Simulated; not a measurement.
An input:

```yaml
crystal:
  lattice:
    - [14.0, 0.0, 0.0]
    - [0.0, 14.4, 0.0]
    - [0.0, 0.0, 14.8]
  atoms:
    - { symbol: Ru, position: [0.5, 0.5, 0.5], spin: 6.0 }
  symmetry: { detect: false, time_reversal: true }
hamiltonian:
  xc: pbe
  pseudopotentials:
    kind: paw
    paw:
      Ru: "pseudopotentials/Ru.paw"
basis:
  ecutwfc: 420
  fft_grid_basis: typed
kpoints:
  mp_grid: { grid: [1, 1, 1], shift: [0, 0, 0] }
magnetization:
  spin_polarized: true
scf:
  occupations: { method: fermi_dirac, width: 0.01 }
```

and its output:

```
Warning: where an SCF of this run starts from atoms to list the orders of its open shells, Ru (site 0, from 0) starts with 3.00 μB on its 4d shell and 1.00 μB on its 5s shell, in the place of the 6.00 μB that the deck gives it: its open shells can hold no more by Hund's first rule. To start from spheres of the given moment, type scf.initial_density.shell_occupations: []
Engine: dft, aarch64-unknown-linux-gnu
Pseudopotentials: kind: paw
Pseudopotential: Ru, paw, valence charge 16, recommended cutoff 420 eV (normal) 
Functional definition: PBE
  parameter kappa = 0.804
  parameter beta = 0.06672455060314922
  exchange = pbe_x(kappa = kappa, mu = beta*pi^2/3)
  correlation = pbe_c(beta = beta)
Crystal: 1 atoms, lattice volume = 2983.680 Å³
Basis set: ecut = 420 eV, 58327 PW (Γ)
Bands: 15, of which v1, the nominal top of the filled ones, is band 8 counted from 1 (7 counted from 0)
Symmetry: 1 space group operations
k-points: 1
Non-local potential: Ru, projectors of the file, l = 0: 3, l = 1: 2, l = 2: 2, l = 3: 1
PAW form: soft (Blöchl's): semilocal exchange-correlation on the pseudo side does not see the compensation charge
PAW one-centre angular grid: Ru, 590 points (default); XC on 64 Gauss nodes
Initial density: superposition of atomic densities (neutral atoms: chi_scale 0, normalization atom)
Starting moments: Σ|m| = 6 μB on 1 of 1 site
Initial wavefunctions: pseudopotential atomic-orbital guess
Functional: x = pbe(κ = 0.804, μ = 0.2195149727645171), c = pbe(β = 0.06672455060314922)
iter 1 solved again at ethr=5.27e-5 eV; its pass at ethr=3.10e-3 eV (dr2=8.43e-3 eV) is discarded
SCF iter   1: F=—  HF=-5871.439131 eV  |F-HF|=—  |Δ(HF+E_count)|=         —  Δρ=3.56e-4 (↑3.56e-4 ↓2.00e-4)  dr2=8.83e-3  dr2_m=1.42e-3  M=4.000 μB ∫|m|=4.001 μB  β_m=0.30  ethr=5.27e-5  ⟨swp⟩=2.0  Hψ=282  notcnv=0
Mixer restart at iter 1: flushing history
spin=Collinear: Resta preconditioning applied to the charge; magnetization (m = ρ↑ − ρ↓) channel mixes plain (no charge-response kernel on spin).
SCF iter   2: F=—  HF=-5871.573791 eV  |F-HF|=—  |Δ(HF+E_count)|=         —  Δρ=8.25e-3 (↑1.99e-4 ↓8.25e-3)  dr2=3.96e-1  dr2_m=4.67e-1  M=4.000 μB ∫|m|=4.004 μB  β_m=0.30  ethr=5.27e-5  ⟨swp⟩=3.0  Hψ=56  notcnv=0
Mixer restart at iter 2: flushing history
SCF iter   3: F=—  HF=-5873.151932 eV  |F-HF|=—  |Δ(HF+E_count)|=    1.58e0  Δρ=5.88e-3 (↑2.17e-4 ↓5.88e-3)  dr2=1.92e-1  dr2_m=2.50e-1  M=4.000 μB ∫|m|=4.006 μB  β_m=0.65  ethr=5.27e-5  ⟨swp⟩=3.0  Hψ=68  notcnv=0
SCF iter   4: F=—  HF=-5871.928792 eV  |F-HF|=—  |Δ(HF+E_count)|=    1.22e0  Δρ=2.23e-4 (↑2.23e-4 ↓9.54e-5)  dr2=5.40e-4  dr2_m=1.67e-4  M=4.000 μB ∫|m|=4.010 μB  β_m=0.74  ethr=5.27e-5  ⟨swp⟩=5.0  Hψ=99  notcnv=0  defer=1
SCF iter   5: F=—  HF=-5871.928928 eV  |F-HF|=—  |Δ(HF+E_count)|=   1.36e-4  Δρ=6.18e-5 (↑6.18e-5 ↓3.22e-5)  dr2=9.31e-5  dr2_m=2.56e-5  M=4.000 μB ∫|m|=4.010 μB  β_m=0.78  ethr=3.37e-6  ⟨swp⟩=4.5  Hψ=63  notcnv=0  defer=1
SCF iter   6: F=—  HF=-5871.928940 eV  |F-HF|=—  |Δ(HF+E_count)|=   1.27e-5  Δρ=3.31e-5 (↑3.31e-5 ↓1.98e-5)  dr2=7.76e-5  dr2_m=5.16e-6  M=4.000 μB ∫|m|=4.010 μB  β_m=0.63  ethr=5.82e-7  ⟨swp⟩=3.5  Hψ=59  notcnv=0  defer=1
SCF iter   7: F=—  HF=-5871.928924 eV  |F-HF|=—  |Δ(HF+E_count)|=   1.64e-5  Δρ=1.34e-5 (↑1.34e-5 ↓9.77e-6)  dr2=1.20e-5  dr2_m=1.15e-6  M=4.000 μB ∫|m|=4.010 μB  β_m=0.82  ethr=4.85e-7  ⟨swp⟩=2.0  Hψ=37  notcnv=0  defer=1
SCF iter   8: F=—  HF=-5871.928920 eV  |F-HF|=—  |Δ(HF+E_count)|=   4.02e-6  Δρ=3.30e-6 (↑3.30e-6 ↓2.22e-6)  dr2=6.69e-7  dr2_m=8.46e-8  M=4.000 μB ∫|m|=4.010 μB  β_m=0.88  ethr=7.50e-8  ⟨swp⟩=2.0  Hψ=37  notcnv=0  defer=1
SCF iter   9: F=—  HF=-5871.928920 eV  |F-HF|=—  |Δ(HF+E_count)|=   8.86e-8  Δρ=8.06e-7 (↑4.49e-7 ↓8.06e-7)  dr2=1.63e-8  dr2_m=5.69e-9  M=4.000 μB ∫|m|=4.010 μB  β_m=0.90  ethr=4.18e-9  ⟨swp⟩=2.5  Hψ=42  notcnv=0  defer=1
SCF iter  10: F=-5871.928920 eV  HF=-5871.928920 eV  |F-HF|=3.46e-11  |Δ(HF+E_count)|=   2.44e-9  Δρ=6.02e-8 (↑4.45e-8 ↓6.02e-8)  dr2=1.09e-10  dr2_m=4.34e-11  M=4.000 μB ∫|m|=4.010 μB  ethr=1.02e-10  ⟨swp⟩=1.0  Hψ=83  notcnv=0
SCF 1 converged in 10 iterations: F = -5871.928920 eV  dr2 = 1.09e-10
iteration 10: the least curvature of the free energy that was read at this close is 0.001 (0.094 in the run's own bands): near zero (its residual is 0.003), and the free energy falls along no way that was tried (none was if the reading's last walks met no value under 0.05)
SCF converged after 10 iterations
Magnetization: 4.0000 μB (10.0000 up, 6.0000 down)
Absolute magnetization: 4.0076 μB (∫|ρ↑−ρ↓|, with the PAW one-centre terms)
Spin contamination: 0.0014 ħ² per cell (⟨S²⟩ above its minimum at these occupations)
Per-site moments (μB) at R_I (Å): [(3.9999362077899536, 5.775)]
Free energy (F): -5871.928920 eV
Harris-Foulkes:  -5871.928920 eV  (|F-HF|=3.46e-11)
Internal energy: -5871.928920 eV  (E = F + TS)
E sigma→0 (E₀):  -5871.928920 eV
Fermi energy:    -3.679656 eV
--- Per-component energies (eV) ---
  E_band       = -468.913432
  E_kinetic    = 513.656140
  E_local      = -4574.574813  (includes V_loc(G=0)·N_el)
  E_nonlocal   = 352.697834
  E_hartree    = 1849.170699
  E_xc         = -184.834787
  E_vxc        = -231.016926  (∫ρ·V_xc dr)
  E_paw        = -3465.070168  (= ΣΔE_a)
  E_vpaw       = -228.016438  (= ΣTr[D̂ρ^β])
  E_aug_tail   = -0.000180  (compensation charges beyond the density's cutoff)
  E_ewald      = -362.973644
  E_smearing   = -0.000000  (= −TS)
  E_closure    = -0.000000  (closes the sum)
  Σ components = -5871.928920   (vs F -5871.928920, Δ=0.00e0)
--- Band table (eV) ---
  k-point 0 ↑: bands = ["-76.8182", "-46.9364", "-46.9364", "-46.9364", "-6.1241", "-6.1241", "-6.1241", "-5.3665", "-5.3664", "-4.5992", "-1.0402", "-1.0389", "-1.0373", "-0.0906", "0.5753"]
  k-point 0 ↓: bands = ["-74.8838", "-44.8385", "-44.8385", "-44.8385", "-4.0911", "-4.0911", "-3.2642", "-3.2642", "-3.2642", "-3.1286", "-0.0888", "-0.0835", "-0.0778", "0.1174", "0.7274"]
```

The run behind this took 93 s on 2 threads (processor not recorded). The program was a development build.
